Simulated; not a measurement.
## VAs: convergence with k mesh

Crystal: VAs.

```
V As
1.0
     3.06811    0.00000    0.00000
     0.00000    3.06811    0.00000
     0.00000    0.00000    3.06811
V As
1 1
Direct
  0.00000 0.00000 0.00000
  0.50000 0.50000 0.50000
```

The cell was built by a generator and needn't be a form met in nature.

- Program: an electronic-structure code
- Task: convergence study
- Functional: r2SCAN
- Potentials or basis: built-in PAW
- Cutoff: 500 eV (not typed: the program's choice for these potentials)
- k mesh: 3 × 3 × 3
- Occupations: fermi-dirac, width 0.1 eV
- Spin: collinear spin, ferromagnetic start
- Starting moments: [2.0, 0.0] μB

These are the settings of the first run; the series varies k mesh, with any setting tied to it.

Hardware: 2 threads of Arm Neoverse V2 (shared host).

Question: The values tried are 3 × 3 × 3, 4 × 4 × 4, 5 × 5 × 5, 6 × 6 × 6, 8 × 8 × 8, 10 × 10 × 10, 12 × 12 × 12, 14 × 14 × 14, loosest first. From which on does the absolute moment stay within 0.02 μB of the tightest run that finished?

Answer: From 8 × 8 × 8 on.

```
      k mesh  energy less the tightest run, at zero smearing (meV/atom)  pressure (GPa)  absolute moment (μB)  SCF cycles  CPU time (s)  peak memory (GiB)
   3 × 3 × 3                                                      51.62           -0.42                  0.98          21             8               0.35
   4 × 4 × 4                                                      -6.01           -1.27                  0.62          21            12               0.35
   5 × 5 × 5                                                     -17.32           -2.29                  0.00          19           5.8               0.36
   6 × 6 × 6                                                      18.61           -1.67                  0.35          23            22               0.39
   8 × 8 × 8                                                      -3.16           -2.61                  0.00          22            31               0.44
10 × 10 × 10                                                       2.07           -2.37                  0.00          27            50               0.53
12 × 12 × 12                                                       1.50           -2.31                  0.00          26            79               0.63
14 × 14 × 14                                                       0.00           -2.35                  0.00          23            96               0.73
```

Against the tightest run, the pressure stays within 0.1 GPa from 10 × 10 × 10 on. Not settled before the last step: the energy (to 1 meV/atom). Meshes of other sizes hit other points, so gaps and Fermi surfaces needn't settle smoothly. The tightest run that finished is the yardstick and may itself not be fully converged.

Caveat, for the tightest run too: the magnetic or orbital state may not be the lowest; the PAW data sets come from PBE, with cores solved anew for the run's functional, which leaves a small shift of forces and pressure; the starting moments weren't kept.
